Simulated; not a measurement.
All cells: G0W0@PBE, full frequency by contour deformation, hard PAW set made for 700 eV, band sums completed; response cutoff 200 eV, empty bands to 110 eV before completion, primitive cells on a 4×4×4 mesh, no spin-orbit coupling. Band edges are those of the mesh. The build that completes the sums treats q → 0 its own way. The mesh is coarse, the sums aren't at the basis limit and many cells are compressed or hypothetical, so the values aren't those of the ambient crystals.

(1) Which cell has the G0W0 gap between the Kohn-Sham band edges equal to 5.69 eV?
A.
```
K Br
1.0
     0.00000    3.26000    3.26000
     3.26000    0.00000    3.26000
     3.26000    3.26000    0.00000
K Br
1 1
Direct
  0.00000 0.00000 0.00000
  0.50000 0.50000 0.50000
```
B.
```
Zr O
1.0
     0.00000    2.47040    2.47040
     2.47040    0.00000    2.47040
     2.47040    2.47040    0.00000
Zr O
1 2
Direct
  0.00000 0.00000 0.00000
  0.25000 0.25000 0.25000
  0.75000 0.75000 0.75000
```
C.
```cif
data_structure
_symmetry_space_group_name_H-M 'P 1'
_symmetry_Int_Tables_number 1
_cell_length_a 3.7257
_cell_length_b 3.7257
_cell_length_c 3.7257
_cell_angle_alpha 60.000
_cell_angle_beta 60.000
_cell_angle_gamma 60.000
_cell_volume 36.57
loop_
_atom_site_label
_atom_site_type_symbol
_atom_site_fract_x
_atom_site_fract_y
_atom_site_fract_z
_atom_site_occupancy
Al1 Al 0.00000 0.00000 0.00000 1
P1 P 0.25000 0.25000 0.25000 1
```
D.
```yaml
crystal:
  lattice:
    - [0.00000, 2.48160, 2.48160]
    - [2.48160, 0.00000, 2.48160]
    - [2.48160, 2.48160, 0.00000]
  atoms:
    - { symbol: Na, position: [0.00000, 0.00000, 0.00000] }
    - { symbol: Cl, position: [0.50000, 0.50000, 0.50000] }
```
E.
```
Bi F
1.0
     0.00000    2.93000    2.93000
     2.93000    0.00000    2.93000
     2.93000    2.93000    0.00000
Bi F
1 3
Cartesian
  0.0000 0.0000 0.0000
  1.4650 1.4650 1.4650
  2.9300 2.9300 2.9300
  4.3950 4.3950 4.3950
```

Answers

(1) E. The others: AlP 2.23 eV, NaCl 10.09 eV, ZrO2 5.45 eV, KBr 7.30 eV.

This ran on a trial build of the method. Model cells at fixed atoms, which needn't be the relaxed known crystals. The mesh overscreens AlP strongly, which shrinks the G0W0 correction.
